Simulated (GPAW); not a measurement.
# NbW (Fm-3m) in GPAW: further runs

Runs on NbW. Level: PBE. Tasks: optical spectrum.

Everything below comes from runs of GPAW 26.7.0. Logs are shortened: lines on timing, memory, paths and dates and some standing lists are left out, and cuts for length are marked. The log counts tension as positive stress, the text compression.

**1. The crystal as given**

The structure is cubic, space group Fm-3m (No. 225). Conventional cell: a = 5.237 Å, b = 5.237 Å, c = 5.237 Å, α = 90.00°, β = 90.00°, γ = 90.00°. Nb (site symmetry m-3m) is surrounded by 6 W at 2.62 Å. Around W (site symmetry m-3m) lie 6 Nb at 2.62 Å.

The cell was built by a generator and needn't be a form met in nature.

**2. Optical spectrum, PBE**

File run.py:

```python
from ase.dft.bandgap import bandgap
from ase.io import read, write
from gpaw import GPAW, PW
from gpaw.response.df import DielectricFunction

atoms = read('POSCAR')

calc = GPAW(mode=PW(400),
            xc='PBE',
            kpts={'size': (7, 7, 7), 'gamma': True},
            occupations={'name': 'fermi-dirac', 'width': 0.05},
            nbands=26,
            convergence={'density': 1e-06},
            maxiter=150,
            txt='gpaw.txt')
atoms.calc = calc
energy = atoms.get_potential_energy()
calc.write('gs.gpw')
write('result.traj', atoms)
print(f'Energy: {energy:.6f} eV')
print('Fermi level:', round(calc.get_fermi_level(), 4), 'eV')
print(f'Gap: {bandgap(calc)[0]:.4f} eV, direct: {bandgap(calc, direct=True)[0]:.4f} eV')

dense = calc.fixed_density(kpts={'size': (22, 22, 22), 'gamma': True},
                           nbands=40, convergence={'bands': 34, 'eigenstates': 1e-7},
                           update_fermi_level=True, txt='dense.txt')
dense.write('dense.gpw', mode='all')

df = DielectricFunction('dense.gpw', frequencies={'type': 'nonlinear', 'domega0': 0.05, 'omega2': 10},
                        eta=0.1, ecut=50, nbands=34, rate='eta', txt='df.txt')
for direction in ['x']:
    df.get_dielectric_function(xc='RPA', direction=direction, filename=f'df_{direction}.csv')
```

File POSCAR:

```
NbW
1.0
    0.0000000000      2.6187114400      2.6187114400
    2.6187114400      0.0000000000      2.6187114400
    2.6187114400      2.6187114400      0.0000000000
Nb W
1 1
Direct
    0.0000000000      0.0000000000      0.0000000000
    0.5000000000      0.5000000000      0.5000000000
```

Potentials or basis: GPAW PAW data sets (gpaw-data 1.2.1), pw.

On the command line:

```console
> OMP_NUM_THREADS=1 python run.py
```

gpaw.txt:

```text
__  _  _
 | _ |_)|_||  |
 |__||  | ||/\| - 26.7.0

Input parameters:
  mode=PW(ecut=400.0),
  convergence={'density': 1e-06},
  kpts=MonkhorstPack(size=(7, 7, 7), gamma=True),
  maxiter=150,
  nbands=26,
  occupations=Occupations(name='fermi-dirac', width=0.05),
  xc=XC(name='PBE')

Diagonalizing LCAO Hamiltonian
Converting LCAO to pw mode

               W

       Nb

Atoms  # Å, Bohr magnetons
|   | symbol |        x |        y |        z |    initial magnetic moments |
|---|--------|----------|----------|----------|-----------------------------|
| 0 |     Nb | 0.000000 | 0.000000 | 0.000000 | ( 0.0000,  0.0000,  0.0000) |
| 1 |      W | 2.618711 | 2.618711 | 2.618711 | ( 0.0000,  0.0000,  0.0000) |

Unit cell  # Å
| periodic |        x |        y |        z |  lengths |    angles |
|----------|----------|----------|----------|----------|-----------|
|      yes | 0.000000 | 2.618711 | 2.618711 | 3.703417 | 60.000000 |
|      yes | 2.618711 | 0.000000 | 2.618711 | 3.703417 | 60.000000 |
|      yes | 2.618711 | 2.618711 | 0.000000 | 3.703417 | 60.000000 |

Number of symmetries: 48
Symmetry operations  # r_c * U_cc + t_c -> r_c
|    | kind |            matrix            |
|----|------|------------------------------|
|  0 |  σ   |  1, 0, 0,  1, 0,-1,  1,-1, 0 |
|  1 |  C2  |  1, 0, 0,  1,-1, 0,  1, 0,-1 |
|  2 |  E   |  1, 0, 0,  0, 1, 0,  0, 0, 1 |
|  3 |  σ   |  1, 0, 0,  0, 0, 1,  0, 1, 0 |
|  4 |  C4  |  1, 0,-1,  1, 0, 0,  1,-1, 0 |
|  5 |  S6  |  1, 0,-1,  1,-1, 0,  1, 0, 0 |
|  6 |  σ   |  1, 0,-1,  0, 1,-1,  0, 0,-1 |
|  7 |  C3  |  1, 0,-1,  0, 0,-1,  0, 1,-1 |
|  8 |  S6  |  1,-1, 0,  1, 0, 0,  1, 0,-1 |
|  9 |  C4  |  1,-1, 0,  1, 0,-1,  1, 0, 0 |
| 10 |  C3  |  1,-1, 0,  0,-1, 1,  0,-1, 0 |
| 11 |  σ   |  1,-1, 0,  0,-1, 0,  0,-1, 1 |
| 12 |  σ   |  0, 1, 0,  1, 0, 0,  0, 0, 1 |
| 13 |  C4  |  0, 1, 0,  0, 1,-1, -1, 1, 0 |
| 14 |  C3  |  0, 1, 0,  0, 0, 1,  1, 0, 0 |
| 15 |  S6  |  0, 1, 0, -1, 1, 0,  0, 1,-1 |
| 16 |  C2  |  0, 1,-1,  1, 0,-1,  0, 0,-1 |
| 17 |  σ   |  0, 1,-1,  0, 1, 0, -1, 1, 0 |
| 18 |  S4  |  0, 1,-1,  0, 0,-1,  1, 0,-1 |
| 19 |  C4  |  0, 1,-1, -1, 1, 0,  0, 1, 0 |
| 20 |  C3  |  0, 0, 1,  1, 0, 0,  0, 1, 0 |
| 21 |  σ   |  0, 0, 1,  0, 1, 0,  1, 0, 0 |
| 22 |  S6  |  0, 0, 1,  0,-1, 1, -1, 0, 1 |
| 23 |  C4  |  0, 0, 1, -1, 0, 1,  0,-1, 1 |
| 24 |  S4  |  0, 0,-1,  1, 0,-1,  0, 1,-1 |
| 25 |  C3  |  0, 0,-1,  0, 1,-1,  1, 0,-1 |
| 26 |  C2  |  0, 0,-1,  0,-1, 0, -1, 0, 0 |
| 27 |  S6  |  0, 0,-1, -1, 0, 0,  0,-1, 0 |
| 28 |  S4  |  0,-1, 1,  1,-1, 0,  0,-1, 0 |
| 29 |  C4  |  0,-1, 1,  0, 0, 1, -1, 0, 1 |
| 30 |  C2  |  0,-1, 1,  0,-1, 0,  1,-1, 0 |
| 31 |  σ   |  0,-1, 1, -1, 0, 1,  0, 0, 1 |
| 32 |  C3  |  0,-1, 0,  1,-1, 0,  0,-1, 1 |
| 33 |  S6  |  0,-1, 0,  0, 0,-1, -1, 0, 0 |
| 34 |  S4  |  0,-1, 0,  0,-1, 1,  1,-1, 0 |
| 35 |  C2  |  0,-1, 0, -1, 0, 0,  0, 0,-1 |
| 36 |  C2  | -1, 1, 0,  0, 1, 0,  0, 1,-1 |
| 37 |  S6  | -1, 1, 0,  0, 1,-1,  0, 1, 0 |
| 38 |  S4  | -1, 1, 0, -1, 0, 1, -1, 0, 0 |
| 39 |  C3  | -1, 1, 0, -1, 0, 0, -1, 0, 1 |
| 40 |  S6  | -1, 0, 1,  0, 0, 1,  0,-1, 1 |
| 41 |  C2  | -1, 0, 1,  0,-1, 1,  0, 0, 1 |
| 42 |  C3  | -1, 0, 1, -1, 1, 0, -1, 0, 0 |
| 43 |  S4  | -1, 0, 1, -1, 0, 0, -1, 1, 0 |
| 44 |  C2  | -1, 0, 0,  0, 0,-1,  0,-1, 0 |
| 45 |  i   | -1, 0, 0,  0,-1, 0,  0, 0,-1 |
| 46 |  σ   | -1, 0, 0, -1, 1, 0, -1, 0, 1 |
| 47 |  C2  | -1, 0, 0, -1, 0, 1, -1, 1, 0 |

BZ-sampling:
  Number of BZ points: 343
  Number of IBZ points: 20

  Monkhorst-Pack size: [7, 7, 7]
  Monkhorst-Pack shift: [0, 0, 0]

K-points  # in reciprocal-cell coordinates
|     |                                coordinates |     weight |
|-----|--------------------------------------------|------------|
|   0 | (  0.00000000,   0.00000000,   0.00000000) | 0.00291545 |
|   1 | (  0.14285714,   0.14285714,   0.00000000) | 0.01749271 |
|   2 | (  0.14285714,   0.14285714,   0.14285714) | 0.02332362 |
|   3 | (  0.28571429,   0.14285714,   0.14285714) | 0.03498542 |
|   4 | (  0.28571429,   0.28571429,   0.00000000) | 0.01749271 |
|   5 | (  0.28571429,   0.28571429,   0.14285714) | 0.06997085 |
|   6 | (  0.28571429,   0.28571429,   0.28571429) | 0.02332362 |
|   7 | (  0.42857143,  -0.28571429,  -0.28571429) | 0.03498542 |
|   8 | (  0.42857143,   0.28571429,  -0.42857143) | 0.13994169 |
|   9 | (  0.42857143,   0.28571429,  -0.28571429) | 0.06997085 |
| ... |                                            |            |
|  19 | (  0.42857143,   0.42857143,   0.42857143) | 0.02332362 |

Plane wave coefficients: 663
Cutoff: 400.0 eV

Spin-components: 1 (collinear spins)
Bands:           26
Projectors:      12
Spin-degeneracy: 2
Datatype:        complex128

Parallelization:
  kpt:    1
  domain: 1
  band:   1

Density:
  Valence electrons: 27.0
  Components: 1
  Grid points: [18 18 18]
  Charge: 0.0  # |e|

Potential:
  Grid points: [18 18 18]

species:
  Nb:
    name:    Niobium
    Z:       41.0
    valence: 13
    core:    28
    charge:  0.0  # [|e|]
    compensation charges:
      type: gauss
      rc: 0.40  # [Å]
      lmax: 2
    cutoffs:
      filter: 2.35  # [Å]
      core: 1.51  # [Å]
    projectors
    | kind |    occ | energy [eV] | rcut [Å] |
    |------|--------|-------------|----------|
    |   4s |  2.000 |     -58.361 |    1.323 |
    |   5s |  1.000 |      -3.980 |    1.323 |
    |   4p |  6.000 |     -34.526 |    1.323 |
    |   5p |  0.000 |      -1.111 |    1.323 |
    |   4d |  4.000 |      -3.041 |    1.244 |
    |    d |        |      24.171 |    1.244 |

    Using partial waves for Nb as LCAO basis

  W:
    name:    Tungsten
    Z:       74.0
    valence: 14
    core:    60
    charge:  0.0  # [|e|]
    compensation charges:
      type: gauss
      rc: 0.40  # [Å]
      lmax: 2
    cutoffs:
      filter: 2.36  # [Å]
      core: 3.02  # [Å]
    projectors
    | kind |    occ | energy [eV] | rcut [Å] |
    |------|--------|-------------|----------|
    |   5s |  2.000 |     -78.830 |    1.344 |
    |   6s |  2.000 |      -5.697 |    1.344 |
    |   5p |  6.000 |     -43.233 |    1.355 |
    |   6p |  0.000 |      -1.367 |    1.355 |
    |   5d |  4.000 |      -4.494 |    1.228 |
    |    d |        |      22.717 |    1.228 |

    Using partial waves for W as LCAO basis

Reference energy: -542677.819444  # eV

eigensolver:
  PPCG
  Converge bands: occupied
  niter=2

density mixing:
  MSR1-Mixer
  Pratt-step length: 0.05
  Maximum mixing coefficient: 0.75
  Old densities: 10
  SVD Regularization: 0.005
  Good broyden scale: 1.0
  Trust region scale: 1.0
  Backstep threshold: 4.0
  History deletion threshold: 6.0
  Fourier metric: weight=20.0, sigma=0.015

occupation numbers:
  Fermi-Dirac:
    width: 0.0500  # eV

poisson solver:
  ecut: 3200.0  # eV

xc functional:
  name: PBE with 2 nearest neighbor stencil

convergence criteria:
- Maximum integral of absolute [dens]ity change: 1e-06 electrons / valence electron
- Maximum [total energy] change in last 3 cyles: 0.0005 eV / valence electron
- Maximum integral of absolute [eigenst]ate change: 4e-08 eV^2 / valence electron
maximum number of iterations: 150

SCF iterations
|iter     | |      energy | eigst |  dens |
|---------|-|-------------|-------|-------|
|iter:   1| |  -20.353360 | -0.12 |       |
|iter:   2| |  -20.069075 | -2.43 | -1.13 |
|iter:   3| |  -19.448008 | -1.78 | -1.20 |
|iter:   4| |  -19.435036 | -2.85 | -1.62 |
|iter:   5| |  -19.434782c| -3.67 | -1.94 |
|iter:   6| |  -19.435371c| -4.17 | -2.28 |
|iter:   7| |  -19.435217c| -5.43 | -3.01 |
|iter:   8| |  -19.435219c| -7.06 | -3.87 |
|iter:   9| |  -19.435219c| -8.34c| -4.48 |
|iter:  10| |  -19.435219c| -8.99c| -5.42 |
|iter:  11| |  -19.435219c| -9.80c| -6.07c|

Converged in 11 steps
Energy contributions relative to reference atoms: (reference = -542677.819444)

Energy contributions:
  Kinetic:          14.398461
  Coulomb:         -17.029218
  Zero:             -0.125052
  External:          0.000000
  Xc:              -16.673169
  Entropy:          -0.012484
  Spinorbit:         0.000000
  ----------------------------
  Free energy:     -19.441461
  Extrapolated:    -19.435219

dipole moment: (-19.146059, -19.146059, -19.146059)  # |e|*Ang

Fermi level: 11.950
Eigenvalues  # (at kpt = [0.000, 0.000, 0.000])
| band index |      eig [eV] | occ [0-2] |
|------------|---------------|-----------|
|          0 |       -61.490 |     2.000 |
|        ... |               |           |
|          6 |       -18.674 |     2.000 |
|          7 |       -18.674 |     2.000 |
|          8 |         4.712 |     2.000 |
|          9 |         8.133 |     2.000 |
|         10 |         8.133 |     2.000 |
|         11 |         8.460 |     2.000 |
[... 8 lines left out ...]
|         20 |        24.634 |     0.000 |
|         21 |        24.634 |     0.000 |
|        ... |               |           |
|         25 |        27.505 |     0.000 |

No gap
No difference between direct/indirect transitions
# Writing to gs.gpw (mode='')
```

Run time: 5 min. Hardware: 1 thread of Arm Neoverse V1, shared host; peak memory 0.51 GiB.

What came out:

```
Free energy            : -19.4415 eV
Band gap on the k mesh : none (metal or under the smearing width)
```

Dielectric function (mean over the directions given):
```tsv
energy (eV)	real part	imaginary part
0.41	-135.94	246.50
1.26	-18.33	65.86
2.30	-13.97	28.86
3.30	-9.46	20.81
4.30	-12.06	11.01
5.31	-7.24	6.02
6.31	-4.52	4.26
7.12	-4.91	4.08
8.16	-3.72	1.91
9.18	-2.16	0.95
10.16	-0.62	1.25
11.20	-0.38	1.98
12.19	-0.44	1.87
13.00	-0.80	1.89
14.10	-1.01	1.26
15.13	-0.59	0.83
16.21	-0.26	0.69
17.36	-0.15	0.83
18.58	-0.15	0.64
19.87	-0.04	0.56
```

Caveat: the intraband term hangs on this k mesh; the long-wavelength limit can be off by several per cent where d states take part; independent-particle spectra lack excitons. Spin-orbit coupling is left out, which matters for the levels of W.

(Part 1 of 2 ends here.)
